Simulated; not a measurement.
**A Se vacancy in rocksalt PbSe, 63 atoms, charge +1**

All numbers come from an electronic-structure code (PAW, plane waves, no spin–orbit coupling) at the single k point (¼, ¼, ¼) without its symmetry partners. The atoms were relaxed with PBEsol in a fixed cell; other functionals are single points on those atoms unless said otherwise. The valence top and gap of the host come from the perfect supercell at Γ, which can miss a band edge that doesn't fold there, PBEsol gap 0.11 eV, r²SCAN gap 0.52 eV. The charge correction uses an assumed dielectric constant of 210.

Cell: a = 12.200 Å, b = 12.200 Å, c = 12.200 Å, α = 90.00°, β = 90.00°, γ = 90.00°.

Nearest atoms after relaxation, from the placed atom (for vacancies from the middle of the vacant sites): Pb at 3.08 Å, Pb at 3.09 Å, Pb at 3.09 Å, Pb at 3.12 Å, Pb at 3.13 Å, Pb at 3.13 Å.

Chemical potentials μ are those of reference phases of the elements at zero temperature by the same functional (the usual solids, diamond for C, grey Sn, and the molecules H2, N2, O2, F2, Cl2, Br2 and S8).

```csv
functional,E(defect) − E(host) − Σ nμ + q·E_VBM (eV),monopole (eV),alignment (eV),formation energy at E_F = VBM (eV),moment (μB),"wall time, shared host"
PBEsol,2.22,0.01,-0.19,2.04,1.0,12 s on NVIDIA GB300 (relaxation)
```

Question: Estimate the formation energy and moment that r²SCAN gives on these atoms.

Answer: 2.22 eV at E_F = VBM (2.40 eV before the monopole term 0.01 eV and the alignment -0.19 eV), moment 1.0 μB.

Question: How does the monopole term follow by hand for this cubic cell?

Answer: q²·α·e²/(4πε₀)/(2εL) with the Madelung constant α = 2.837 and e²/4πε₀ = 14.40 eV·Å: 1 × 2.837 × 14.40 / (2 × 210 × 12.200) = 0.01 eV.

r²SCAN one-electron levels near the gap (the ten most localised at most), from the host's valence top, not corrected for the charge's images:

| level (eV) | spin | filling | atoms sharing it | element of the atom with most weight |
| --- | --- | --- | --- | --- |
| -0.04 | up | 1.00 | 13.2 | Pb |
| 0.29 | down | 0.00 | 12.7 | Pb |

All elements are taken at their own reference at once; growth conditions shift these energies, within the limits that competing phases set.

One k point and a cell of this size can leave errors of several tenths of an eV in such numbers.
